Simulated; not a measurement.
Method: DFT PBE, scalar-relativistic, plane waves, PAW. Settings: cutoff 420 eV, Γ-centred meshes spaced at most about 0.3 Å⁻¹, and about 0.25 Å⁻¹ or finer for metals (2π included), Gaussian smearing. No spin polarisation.

Each guess is relaxed in cell and atoms at zero pressure, on a coarse mesh first where it starts far from rest and then on a converged one. The steps can't lower the symmetry of the start, but it can rise. Energies are static (0 K, no zero-point motion).

Two unrelaxed guesses for ZrSc3F2:

Guess 1.

Space group Pmmm (No. 47). a = 4.090 Å, b = 4.395 Å, c = 5.267 Å, α = 90.00°, β = 90.00°, γ = 90.00°
| atom | site | symmetry | x | y | z |
| --- | --- | --- | --- | --- | --- |
| Zr | 1b | mmm | 0.5000 | 0.0000 | 0.0000 |
| Sc | 2q | mm2 | 0.0000 | 0.0000 | 0.2238 |
| Sc | 1e | mmm | 0.0000 | 0.5000 | 0.0000 |
| F | 2p | m2m | 0.5000 | 0.8671 | 0.5000 |

Guess 2.

Space group P6/mmm (No. 191). a = 3.969 Å, b = 3.969 Å, c = 7.698 Å, α = 90.00°, β = 90.00°, γ = 120.00°
```tsv
atom	site	symmetry	x	y	z
Zr	1a	6/mmm	0.0000	0.0000	0.0000
Sc	2c	-6m2	0.3333	0.6667	0.0000
Sc	1b	6/mmm	0.0000	0.0000	0.5000
F	2e	6mm	0.0000	0.0000	0.7876
```

**Question.** Where do they end, and which end is lower?

**Answer.** Guess 1 ends lower, by 0.60 eV/atom. Guess 1: Pmmm at 15.8 Å³/atom → Pmmm at 21.5 Å³/atom; Guess 2: P6/mmm at 17.5 Å³/atom → P6/mmm at 34.1 Å³/atom. Counting F atoms around Sc and Zr (those within 1.25 times the shortest such distance or 1.15 times the sum of covalent radii, 1.27 where that leaves under three; a plus sign parts nearer from farther groups; the shortest distance is added where it exceeds 1.18 times the sum of covalent radii; a slash parts the counts of unlike sites), the end of guess 1 has Zr 4+8 from 4.3 Å, Sc 4/8 from 4.6 Å and the end of guess 2 has Zr 2, Sc 2/6 from 3.8 Å. End of guess 1. Conventional cell: a = 2.970 Å, b = 5.262 Å, c = 8.249 Å. Zr is surrounded by 2 Zr at 2.97 Å and 8 Sc at 3.02–3.07 Å; Sc on a site of symmetry mm2 has 4 F at 2.37 Å, 3 Sc at 2.87–2.97 Å and 2 Zr at 3.07 Å; F is surrounded by 1 F at 2.32 Å, 4 Sc at 2.37 Å and 3 F at 2.95–2.97 Å; 1 more site not described. End of guess 2. Conventional cell: a = 5.370 Å, c = 8.198 Å. Zr has 2 F at 2.16 Å and 6 Sc at 3.10 Å; Sc on a site of symmetry -6m2 has 3 Sc at 3.10 Å, 3 Zr at 3.10 Å and 6 F at 3.78 Å; F is surrounded by 1 Sc at 1.94 Å, 1 Zr at 2.16 Å and 6 Sc at 3.78 Å; 1 more site not described.

Ends held by symmetry can be saddle points. Neither end is the lowest form computed: that has space group P4mm (No. 99) and lies 0.31 eV/atom below the better end. In Pmmm, P6/mmm an odd number of electrons in the primitive cell allows no gap without spin; a larger cell or a magnetic state could open one. A magnetic state wasn't ruled out in cells without spin, among them Pmmm, P6/mmm. Some candidate types were left out of the draw beforehand, so a known form may be missing.
